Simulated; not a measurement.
## Phonon-limited resistivity of ZnAu in the L11 ordering

How good a conductor is ZnAu in the L11 ordering when only phonons scatter, and how much computing does the answer need?

Method: DFT PBEsol, scalar-relativistic, plane waves, PAW.

The structure was built from a prototype and need not be the compound's stable phase.

## Step 1: Set-up

The structure is trigonal, space group R-3m (No. 166). Conventional cell: a = 2.832 Å, b = 2.832 Å, c = 13.872 Å, α = 90.00°, β = 90.00°, γ = 120.00°. Nearest to Au lie 6 Zn at 2.83 Å and 6 Au at 2.83 Å. Nearest to Zn lie 6 Au at 2.83 Å and 6 Zn at 2.83 Å. Farther neighbours are not listed.

## Step 2: Relaxing cell and atoms

Lattice constant and positions set the bands and the force constants, so the cell is relaxed first.

input.yaml

```yaml
crystal:
  lattice:
    - [4.00438, 2.00219, 2.00219]
    - [2.00219, 4.00438, 2.00219]
    - [2.00219, 2.00219, 4.00438]
  atoms:
    - { symbol: Au, position: [0.0, 0.0, 0.0] }
    - { symbol: Zn, position: [0.5, 0.5, 0.5] }
kpoints:
  mp_grid: { grid: [12, 12, 12] }
hamiltonian:
  xc: pbesol
scf:
  occupations: { method: gaussian, width: 0.1 }
output:
  forces: true
  stress: true
  eigenvalues: true
  write_density: true
  write_potential: true
  elf: true
  volumetric_format: npy
relax:
  adjacent_minimum: "off"
  f_tol: 0.005
  max_steps: 80
  cell: { stress_tol: 0.05 }
```

The run is started by

```
$ dft run input.yaml --threads 4 --pin off --max-ram 8192MiB --backend cpu --events-out ev --progress --plain --runs-dir out
```

Numbers of over 12 decimals in the logs are rounded to 6 here.

The program printed:

```text
basis.fft_grid_basis auto: the FFT boxes are laid along the combinations [[1, -1, 0], [0, 1, 0], [0, -1, 1]] of the cell's own vectors, 2.832, 4.904 and 2.832 Å long. The dense box has 20×36×20 points. Along the cell's own vectors, as sized, it would have 36×36×36, 3.24 times as many. Of the 12 symmetry operations that the crystal satisfies within crystal.symmetry.tolerance (time reversal apart; of a slab, those that [...]
Engine: dft, aarch64-unknown-linux-gnu
Pseudopotentials: kind: paw
Pseudopotential: Au, paw, valence charge 19, recommended cutoff 420 eV (normal), Au.paw
Pseudopotential: Zn, paw, valence charge 12, recommended cutoff 420 eV (normal), Zn.paw
Functional definition: PBEsol
  exchange = pbesol_x
  correlation = pbesol_c
Crystal: 2 atoms, lattice volume = 32.105 Å³
Basis set: ecut = 420 eV, 663 PW (Γ), FFT grids on a1−a2, a2, −a2+a3, exchange–correlation on 40×72×40 points (8 copies of the dense FFT grid, shifted against one another)
Bands: 20, of which v1, the nominal top of the filled ones, is band 16 counted from 1 (15 counted from 0)
Symmetry: 12 space group operations
Space group: R-3m (ITA 166), of the structure as read, at distance tolerance 3.2e-5 Å
k-points: 189 of 1728
Non-local potential: Au, projectors of the file, l = 0: 3, l = 1: 2, l = 2: 2, l = 3: 1
Non-local potential: Zn, projectors of the file, l = 0: 2, l = 1: 2, l = 2: 3, l = 3: 1
PAW form: soft (Blöchl's): semilocal exchange-correlation on the pseudo side does not see the compensation charge
PAW frozen core: Au, regenerated for the run's functional, and the local potential with it (the file was generated under x = pbe(κ = 0.804, μ = 0.219515), c = pbe(β = 0.066725))
PAW frozen core: Zn, regenerated for the run's functional, and the local potential with it (the file was generated under x = pbe(κ = 0.804, μ = 0.219515), c = pbe(β = 0.066725))
PAW one-centre angular grid: Au, 590 points (default); XC on 64 Gauss nodes
PAW one-centre angular grid: Zn, 590 points (default); XC on 64 Gauss nodes
Initial density: superposition of atomic densities (neutral atoms: chi_scale 0, normalization atom), corrected by the library's trained network
Initial wavefunctions: pseudopotential atomic-orbital guess
Functional: x = pbesol(κ = 0.804, μ = 0.123457), c = pbesol(β = 0.046)
SCF iter   1: F=—  HF=-16288.222925 eV  |F-HF|=—  |Δ(HF+E_count)|=         —  Δρ=4.97e-3  dr2=7.61e-3  ethr=1.77e-3  ⟨swp⟩=4.9  Hψ=15758  notcnv=0
preconditioner: auto → none  [metal: Δε(μ)=0.050 eV  Ē_g=12.470 eV  σ=0.100 eV  W_gap=0.28  n_scr=8 (ndim 8)  ℏωp=31.4 eV  f_vac=0.000  D(μ)=0.57/eV (n_scr^D=2)  sad-step TF]
SCF iter   2: F=—  HF=-16288.222921 eV  |F-HF|=—  |Δ(HF+E_count)|=   4.08e-6  Δρ=2.43e-3  dr2=3.79e-3  ethr=2.45e-5  ⟨swp⟩=2.4  Hψ=7031  notcnv=0
SCF iter   3: F=—  HF=-16288.222119 eV  |F-HF|=—  |Δ(HF+E_count)|=   8.02e-4  Δρ=1.16e-3  dr2=2.86e-4  ethr=1.22e-5  ⟨swp⟩=2.4  Hψ=5160  notcnv=0
SCF iter   4: F=—  HF=-16288.222012 eV  |F-HF|=—  |Δ(HF+E_count)|=   1.08e-4  Δρ=1.48e-4  dr2=3.81e-6  ethr=9.22e-7  ⟨swp⟩=2.0  Hψ=5433  notcnv=0
SCF iter   5: F=—  HF=-16288.222010 eV  |F-HF|=—  |Δ(HF+E_count)|=   1.63e-6  Δρ=2.95e-5  dr2=1.68e-7  ethr=1.23e-8  ⟨swp⟩=2.1  Hψ=6233  notcnv=0
SCF iter   6: F=-16288.222010 eV  HF=-16288.222010 eV  |F-HF|=4.82e-8  |Δ(HF+E_count)|=   1.34e-7  Δρ=1.50e-5  dr2=5.76e-8  ethr=3.23e-10  ⟨swp⟩=8.8  Hψ=24593  notcnv=0
SCF 1 converged in 6 iterations: F = -16288.222010 eV  dr2 = 5.76e-8
  greatest PAW one-centre occupation: 1.001 electrons in one spin orbital (limit 2), on the Au atom at site 0 (counted from 0), in its partial waves of l = 0
relax step   1: F+E_penalty+E_count = -16288.22201017 eV  Δ(F+E_penalty+E_count) = +0.000e0 eV  max|allowed force component| = 2.472e-29 eV/Å  Δτ_max = 0.0000 Å  P = -3.218 GPa  Ω = 32.105 Å³  (6 SCF iters, dr2 threshold 1.00e-7 eV, accepted)
Crystal: 2 atoms, lattice volume = 30.887 Å³
Basis set: ecut = 420 eV, 603 PW (Γ), FFT grids on a1−a2, a2, −a2+a3, exchange–correlation on 40×72×40 points (8 copies of the dense FFT grid, shifted against one another)
Initial density: handed on by an earlier stage of this run
Initial wavefunctions: those handed on with the density
iter 1 solved again at ethr=6.41e-5 eV; its pass at ethr=3.10e-3 eV (dr2=1.99e-2 eV) is discarded
SCF iter   1: F=—  HF=-16288.287685 eV  |F-HF|=—  |Δ(HF+E_count)|=         —  Δρ=6.32e-3  dr2=1.98e-2  ethr=6.41e-5  ⟨swp⟩=1.7  Hψ=25959  notcnv=0
preconditioner: auto → Kerker (q_TF=auto, 2.730 Å⁻¹)  [metal: Δε(μ)=0.032 eV  Ē_g=12.793 eV  σ=0.100 eV  W_gap=0.17  n_scr=14 (ndim 8)  ℏωp=32.0 eV  f_vac=0.000  D(μ)=0.47/eV (n_scr^D=2)]
SCF iter   2: F=—  HF=-16288.283800 eV  |F-HF|=—  |Δ(HF+E_count)|=   3.88e-3  Δρ=3.11e-3  dr2=4.13e-3  ethr=6.39e-5  ⟨swp⟩=1.5  Hψ=4731  notcnv=0
SCF iter   3: F=—  HF=-16288.283059 eV  |F-HF|=—  |Δ(HF+E_count)|=   7.41e-4  Δρ=1.48e-3  dr2=7.42e-4  ethr=1.33e-5  ⟨swp⟩=2.1  Hψ=5659  notcnv=0
SCF iter   4: F=—  HF=-16288.282832 eV  |F-HF|=—  |Δ(HF+E_count)|=   2.28e-4  Δρ=7.88e-4  dr2=1.55e-4  ethr=2.39e-6  ⟨swp⟩=2.1  Hψ=5906  notcnv=0
SCF iter   5: F=—  HF=-16288.282793 eV  |F-HF|=—  |Δ(HF+E_count)|=   3.85e-5  Δρ=1.86e-4  dr2=1.92e-5  ethr=4.99e-7  ⟨swp⟩=2.1  Hψ=6369  notcnv=0
SCF iter   6: F=—  HF=-16288.282789 eV  |F-HF|=—  |Δ(HF+E_count)|=   4.58e-6  Δρ=7.12e-5  dr2=1.57e-6  ethr=6.19e-8  ⟨swp⟩=2.2  Hψ=6216  notcnv=0
SCF iter   7: F=-16288.282788 eV  HF=-16288.282788 eV  |F-HF|=1.37e-7  |Δ(HF+E_count)|=   5.59e-7  Δρ=1.90e-5  dr2=1.62e-7  ethr=6.45e-10  ⟨swp⟩=9.3  Hψ=33843  notcnv=0
SCF 2 converged in 7 iterations: F = -16288.282788 eV  dr2 = 1.62e-7
relax step   2: F+E_penalty+E_count = -16288.28278793 eV  Δ(F+E_penalty+E_count) = -6.078e-2 eV  max|allowed force component| = 7.994e-29 eV/Å  Δτ_max = 0.0000 Å  P = +1.298 GPa  Ω = 30.887 Å³  energy of the carried Pulay correction = +6.136e-4 eV  (7 SCF iters, dr2 threshold 2.00e-7 eV, accepted)
Crystal: 2 atoms, lattice volume = 31.475 Å³
Basis set: ecut = 420 eV, 627 PW (Γ), FFT grids on a1−a2, a2, −a2+a3, exchange–correlation on 40×72×40 points (8 copies of the dense FFT grid, shifted against one another)
iter 1 solved again at ethr=2.88e-5 eV; its pass at ethr=3.10e-3 eV (dr2=8.94e-3 eV) is discarded
SCF iter   1: F=—  HF=-16288.290535 eV  |F-HF|=—  |Δ(HF+E_count)|=         —  Δρ=4.00e-3  dr2=8.75e-3  ethr=2.88e-5  ⟨swp⟩=2.3  Hψ=27987  notcnv=0
preconditioner: auto → Kerker (q_TF=auto, 2.721 Å⁻¹)  [metal: Δε(μ)=0.036 eV  Ē_g=12.644 eV  σ=0.100 eV  W_gap=0.20  n_scr=14 (ndim 8)  ℏωp=31.7 eV  f_vac=0.000  D(μ)=0.70/eV (n_scr^D=2)]
SCF iter   2: F=—  HF=-16288.289043 eV  |F-HF|=—  |Δ(HF+E_count)|=   1.49e-3  Δρ=2.12e-3  dr2=2.68e-3  ethr=2.82e-5  ⟨swp⟩=1.0  Hψ=3781  notcnv=0
SCF iter   3: F=—  HF=-16288.288540 eV  |F-HF|=—  |Δ(HF+E_count)|=   5.03e-4  Δρ=1.15e-3  dr2=5.39e-4  ethr=8.63e-6  ⟨swp⟩=2.1  Hψ=5894  notcnv=0
SCF iter   4: F=—  HF=-16288.288318 eV  |F-HF|=—  |Δ(HF+E_count)|=   2.22e-4  Δρ=5.13e-4  dr2=1.03e-4  ethr=1.74e-6  ⟨swp⟩=2.3  Hψ=6509  notcnv=0
SCF iter   5: F=—  HF=-16288.288288 eV  |F-HF|=—  |Δ(HF+E_count)|=   3.03e-5  Δρ=1.82e-4  dr2=1.35e-5  ethr=3.33e-7  ⟨swp⟩=2.2  Hψ=6617  notcnv=0
SCF iter   6: F=—  HF=-16288.288284 eV  |F-HF|=—  |Δ(HF+E_count)|=   3.37e-6  Δρ=8.78e-5  dr2=1.78e-6  ethr=4.36e-8  ⟨swp⟩=2.2  Hψ=6651  notcnv=0
SCF iter   7: F=-16288.288283 eV  HF=-16288.288284 eV  |F-HF|=8.55e-8  |Δ(HF+E_count)|=   6.36e-7  Δρ=1.66e-5  dr2=1.07e-7  ethr=6.45e-10  ⟨swp⟩=10.5  Hψ=36149  notcnv=0
SCF 3 converged in 7 iterations: F = -16288.288283 eV  dr2 = 1.07e-7
relax step   3: F+E_penalty+E_count = -16288.28828349 eV  Δ(F+E_penalty+E_count) = -5.496e-3 eV  max|allowed force component| = 9.887e-29 eV/Å  Δτ_max = 0.0000 Å  P = -1.127 GPa  Ω = 31.475 Å³  energy of the carried Pulay correction = +3.034e-4 eV  (7 SCF iters, dr2 threshold 2.00e-7 eV, accepted)
[...]
relax step   4: F+E_penalty+E_count = -16288.28983678 eV  Δ(F+E_penalty+E_count) = -1.553e-3 eV  max|allowed force component| = 3.155e-29 eV/Å  Δτ_max = 0.0000 Å  P = +0.050 GPa  Ω = 31.187 Å³  energy of the carried Pulay correction = +4.527e-4 eV  (7 SCF iters, dr2 threshold 2.00e-7 eV, accepted)
[...]
relax step   5: F+E_penalty+E_count = -16288.28991696 eV  Δ(F+E_penalty+E_count) = -8.019e-5 eV  max|allowed force component| = 5.680e-29 eV/Å  Δτ_max = 0.0000 Å  P = +0.013 GPa  Ω = 31.189 Å³  energy of the carried Pulay correction = +4.519e-4 eV  (4 SCF iters, dr2 threshold 1.89e-7 eV, accepted)
Basis set: ecut = 420 eV, 615 PW (Γ), FFT grids on a1−a2, a2, −a2+a3, exchange–correlation on 40×64×40 points (8 copies of the dense FFT grid, shifted against one another)
Initial wavefunctions: pseudopotential atomic-orbital guess (no wavefunctions were taken with the density)
iter 1 solved again at ethr=2.19e-8 eV; its pass at ethr=3.10e-3 eV (dr2=6.80e-6 eV) is discarded
SCF iter   1: F=—  HF=-16288.289541 eV  |F-HF|=—  |Δ(HF+E_count)|=         —  Δρ=3.40e-4  dr2=1.64e-6  ethr=2.19e-8  ⟨swp⟩=3.0  Hψ=27357  notcnv=0
SCF iter   2: F=—  HF=-16288.289549 eV  |F-HF|=—  |Δ(HF+E_count)|=   8.15e-6  Δρ=1.92e-4  dr2=1.54e-6  ethr=5.28e-9  ⟨swp⟩=2.0  Hψ=5455  notcnv=0
SCF iter   3: F=—  HF=-16288.289552 eV  |F-HF|=—  |Δ(HF+E_count)|=   3.75e-6  Δρ=6.97e-5  dr2=1.10e-7  ethr=4.95e-9  ⟨swp⟩=2.0  Hψ=4808  notcnv=0
SCF iter   4: F=—  HF=-16288.289553 eV  |F-HF|=—  |Δ(HF+E_count)|=   5.64e-7  Δρ=6.73e-6  dr2=4.66e-9  ethr=3.54e-10  ⟨swp⟩=2.0  Hψ=5813  notcnv=0
SCF iter   5: F=—  HF=-16288.289553 eV  |F-HF|=—  |Δ(HF+E_count)|=   1.34e-8  Δρ=2.20e-6  dr2=7.58e-10  ethr=1.50e-11  ⟨swp⟩=2.0  Hψ=5551  notcnv=0
SCF iter   6: F=—  HF=-16288.289553 eV  |F-HF|=—  |Δ(HF+E_count)|=  4.44e-10  Δρ=6.10e-7  dr2=9.82e-11  ethr=2.44e-12  ⟨swp⟩=2.5  Hψ=6565  notcnv=0
SCF iter   7: F=-16288.289553 eV  HF=-16288.289553 eV  |F-HF|=1.64e-11  |Δ(HF+E_count)|=  1.27e-11  Δρ=1.53e-7  dr2=1.70e-11  ethr=1.00e-12  ⟨swp⟩=5.1  Hψ=16336  notcnv=0
SCF 6 converged in 7 iterations: F = -16288.289553 eV  dr2 = 1.70e-11
relax step   6: F+E_penalty+E_count = -16288.28955300 eV  Δ(F+E_penalty+E_count) = +3.640e-4 eV  max|allowed force component| = 2.524e-29 eV/Å  Δτ_max = 0.0000 Å  P = +0.011 GPa  Ω = 31.189 Å³  stress off target by 3.40e-2 GPa  SCF on the basis re-selected at this cell (its energy is not comparable with the rows above)  (7 SCF iters)
basis re-selected at this cell: Δ(F+E_penalty+E_count) = +3.640e-4 eV, ΔP = -0.002 GPa vs the last step (what re-selecting the basis moved, of the pressure what is left beyond the Pulay correction that the steps carried, after the strain that the cell walked since its last selection, with what the two solves' SCF thresholds leave and, on support functions, any second-order correction that the steps lacked; it is no measure of the basis error at this ecutwfc). The dense FFT grid was sized anew with the basis: this SCF ran on 20×32×20 points, the steps before it on 20×36×20, so part of this shift can come from that change (see relax.cell in the input reference). [rest of the remark cut]
SCF converged after 7 iterations
Free energy (F): -16288.289553 eV
Harris-Foulkes:  -16288.289553 eV  (|F-HF|=1.64e-11)
Internal energy: -16288.285998 eV  (E = F + TS)
E sigma→0 (E₀):  -16288.287776 eV
Entropy (-TS):   -0.003555 eV (-1.777 meV/atom)
Fermi energy:    16.867475 eV
--- Per-component energies (eV) ---
  E_band       = -172.142456
  E_kinetic    = 736.277454
  E_local      = -3310.837146  (includes V_loc(G=0)·N_el)
  E_nonlocal   = 689.990145
  E_hartree    = 1398.671710
  E_xc         = -363.330710
  E_vxc        = -328.524241  (∫ρ·V_xc dr)
  E_paw        = -11354.526955  (= ΣΔE_a)
  E_vpaw       = -756.393146  (= ΣTr[D̂ρ^β])
  E_aug_tail   = 0.000983  (compensation charges beyond the density's cutoff)
  E_ewald      = -4085.638312
  E_core_change = 1.106834  (= ΣΔE_core)
  E_smearing   = -0.003555  (= −TS)
  E_closure    = -0.000000  (closes the sum)
  Σ components = -16288.289553   (vs F -16288.289553, Δ=0.00e0)
--- Forces (eV/Å), atoms counted from 1 ---
  atom   1  Au    -0.00000000     0.00000000    -0.00000000
  atom   2  Zn    -0.00000000     0.00000000    -0.00000000
  max |Σ_I F_I| component: 8.41e-29 eV/Å
--- Stress (GPa, compression-positive) ---
        0.010856       0.011581       0.011581
        0.011581       0.010856       0.011581
        0.011581       0.011581       0.010856
  P = ⅓ Tr σ = 0.0109 GPa (0.109 kbar)
--- Band table (eV; the first three rows and the last of 189) ---
  k-point 0: bands = [... 12 lower, 11.9474, 13.3446, 13.3446, 15.2004, 19.1302, 30.5638, 30.5879, 30.5879]
  k-point 1: bands = [... 12 lower, 12.0750, 12.8751, 13.2952, 15.7827, 19.2495, 29.0667, 30.2205, 30.7111]
  k-point 2: bands = [... 12 lower, 12.1511, 12.4442, 13.1596, 16.7601, 19.7177, 26.2442, 29.4415, 30.4685]
  k-point 188: bands = [... 12 lower, 11.7922, 11.7922, 13.1621, 13.1621, 26.9276, 29.0276, 30.9072, 32.2524]
--- Relaxed structure (5 steps of the walk, 5 accepted, 1 SCFs on fresh bases) ---
  F+E_penalty+E_count = -16288.28955300 eV   max|allowed force component| = 2.524e-29 eV/Å   (the final SCF, on the basis selected at the relaxed cell)
  cell:  # Å, volume = 31.1893 Å³
    - [3.856809, 1.816040, 1.816040]
    - [1.816040, 3.856809, 1.816040]
    - [1.816040, 1.816040, 3.856809]
  atoms:
    - { symbol: Au, position: [0, 0, 0] }
    - { symbol: Zn, position: [0.500000, 0.500000, 0.500000] }
```

Wall time 14 s (4 threads of Arm Neoverse V1, shared host); peak memory 0.43 GiB.

The steps of the relaxation:

```tsv
step	energy less that of the first step (eV)	largest force component (eV/Å)	pressure (GPa)	volume (Å³)
1	0.0000	0.0000	-3.22	32.11
2	-0.0608	0.0000	1.30	30.89
3	-0.0663	0.0000	-1.13	31.48
4	-0.0678	0.0000	0.05	31.19
5	-0.0679	0.0000	0.01	31.19
6*	-0.0675	0.0000	0.01	31.19
```

Relaxation steps marked * repeat the geometry before them on a plane-wave basis chosen anew for their cell, so energy and pressure can jump there.

Forces are held to the 12 operations that the run works with; a distortion that breaks them can't arise in this run.

```tsv
conventional cell, symmetrised	before	after	change
a (Å)	2.832	2.886	+1.9 %
b (Å)	2.832	2.886	+1.9 %
c (Å)	13.872	12.971	-6.5 %
volume (Å³/atom)	16.05	15.59	-2.9 %
```

The relaxed structure:

```cif
data_structure
_symmetry_space_group_name_H-M 'P 1'
_symmetry_Int_Tables_number 1
_cell_length_a 4.6337
_cell_length_b 4.6337
_cell_length_c 4.6337
_cell_angle_alpha 36.290
_cell_angle_beta 36.290
_cell_angle_gamma 36.290
_cell_volume 31.19
loop_
_atom_site_label
_atom_site_type_symbol
_atom_site_fract_x
_atom_site_fract_y
_atom_site_fract_z
_atom_site_occupancy
Au1 Au 0.00000 0.00000 0.00000 1
Zn2 Zn 0.50000 0.50000 0.50000 1
```

This step gave:

```
pressure          : 0.01086 GPa
volume per atom   : 15.59 Å³
metallic on mesh  : yes
gap on the k-mesh : 0 eV
```

ELF in the ac plane of the conventional cell at fractional y = 0.000, with atoms of Au and Zn within 0.2 Å of it. It is the smooth field of the valence electrons, not physical close to the nuclei.

Values, 24 rows by 14 columns, each cell a mean:
```
0.63 0.61 0.56 0.48 0.37 0.29 0.24 0.23 0.24 0.30 0.40 0.50 0.56 0.61
0.41 0.39 0.37 0.33 0.28 0.25 0.23 0.23 0.24 0.26 0.29 0.34 0.37 0.40
0.30 0.29 0.28 0.26 0.23 0.21 0.20 0.19 0.20 0.21 0.24 0.27 0.29 0.29
0.28 0.27 0.25 0.21 0.19 0.19 0.18 0.18 0.18 0.19 0.20 0.22 0.25 0.27
0.22 0.22 0.22 0.20 0.19 0.19 0.19 0.19 0.19 0.19 0.20 0.20 0.21 0.22
0.17 0.18 0.20 0.22 0.23 0.24 0.24 0.24 0.24 0.23 0.23 0.21 0.19 0.17
0.17 0.18 0.20 0.23 0.26 0.29 0.30 0.31 0.30 0.28 0.25 0.22 0.20 0.18
0.20 0.21 0.22 0.26 0.31 0.36 0.39 0.40 0.38 0.35 0.29 0.24 0.22 0.21
0.23 0.23 0.24 0.26 0.30 0.34 0.38 0.39 0.37 0.33 0.28 0.25 0.24 0.23
0.23 0.23 0.24 0.25 0.26 0.27 0.28 0.28 0.27 0.26 0.25 0.24 0.24 0.23
0.13 0.14 0.17 0.19 0.21 0.23 0.25 0.25 0.24 0.22 0.20 0.18 0.16 0.14
0.01 0.02 0.05 0.12 0.18 0.20 0.22 0.24 0.22 0.19 0.17 0.10 0.04 0.01
0.03 0.04 0.08 0.14 0.18 0.20 0.23 0.25 0.22 0.20 0.18 0.13 0.07 0.04
0.17 0.18 0.19 0.21 0.22 0.24 0.25 0.26 0.25 0.24 0.22 0.20 0.19 0.18
0.24 0.24 0.24 0.25 0.26 0.28 0.30 0.31 0.30 0.28 0.26 0.25 0.24 0.24
0.22 0.22 0.23 0.25 0.30 0.36 0.40 0.41 0.39 0.35 0.29 0.25 0.23 0.22
0.19 0.20 0.22 0.25 0.29 0.33 0.37 0.38 0.36 0.33 0.28 0.24 0.21 0.20
0.16 0.17 0.20 0.22 0.25 0.27 0.28 0.29 0.28 0.27 0.25 0.22 0.19 0.17
0.18 0.19 0.20 0.21 0.22 0.22 0.22 0.22 0.22 0.22 0.22 0.21 0.20 0.19
0.24 0.23 0.22 0.20 0.19 0.19 0.18 0.18 0.19 0.19 0.19 0.20 0.23 0.24
0.29 0.28 0.26 0.22 0.20 0.19 0.18 0.18 0.19 0.19 0.20 0.23 0.27 0.28
0.31 0.30 0.29 0.27 0.25 0.23 0.21 0.21 0.21 0.23 0.25 0.28 0.30 0.30
0.47 0.46 0.43 0.37 0.30 0.26 0.24 0.23 0.24 0.27 0.32 0.39 0.44 0.47
0.70 0.65 0.59 0.51 0.40 0.30 0.24 0.23 0.25 0.31 0.43 0.53 0.60 0.66
```
Columns run along a (2.9 Å), rows up along c (13.0 Å), edges of the conventional cell, whose origin can differ from the input's. Atoms in or near the plane, at fractional coordinates: Au at (0.00, 0.00), Zn at (0.00, 0.50).

Valence density in the ac plane of the conventional cell at fractional y = 0.000, with atoms of Au and Zn within 0.2 Å of it. It is the smooth field of the valence electrons, not physical close to the nuclei.

Ten steps, logarithmic in the rise over the least value, from '0' (0 e/Å³) to '9' (27 e/Å³), each cell a mean:
```
77653210124567
44321100011234
00000000000000
00001111110000
00000111110000
00000011100000
00001122211000
00112334332100
00112233321100
00001111111000
33211000001123
98631000012479
87531000002368
22110000000112
00011122111000
00112334332110
00012233321100
00001111110000
00000011100000
00001112110000
00000111110000
11110000000111
55432100012345
88754211124678
```
Columns run along a (2.9 Å), rows up along c (13.0 Å), edges of the conventional cell, whose origin can differ from the input's. Atoms in or near the plane, at fractional coordinates: Au at (0.00, 0.00), Zn at (0.00, 0.50).

Electrostatic potential energy in the ac plane of the conventional cell at fractional y = 0.000, with atoms of Au and Zn within 0.2 Å of it. With pseudopotentials it is smooth inside the atoms' cores, unlike the true potential.

Ten even steps from '0' (-32 eV) to '9' (19 eV), each cell a mean:
```
00025899985100
45678999998765
99999998999999
99998766778999
99998877789999
99999999999999
99999888889999
99987654568999
99998765678999
99999998999999
45678999998765
00246899986310
11247899986421
67789999999876
99999888889999
99987654568999
99998765678999
99999988899999
99999988899999
99998766778999
99998877789999
89999999999999
23468999997532
00015799974000
```
Columns run along a (2.9 Å; values clipped at the 3rd and 97th percentile), rows up along c (13.0 Å), edges of the conventional cell, whose origin can differ from the input's. Atoms in or near the plane, at fractional coordinates: Au at (0.00, 0.00), Zn at (0.00, 0.50).

The largest force is now zero by symmetry and the largest stress component 0.012 GPa.

(Continued in part 2 of 4.)

[Logs are printed without paths, hosts, clocks, repeated set-up lines and the standing remarks that a program may print on its own settings, such as how far it seeks lower states.]

[Hosts, paths, dates, database ids (printed as entryN), source tags and the programs' standing remarks are cut or masked in the printed files.]
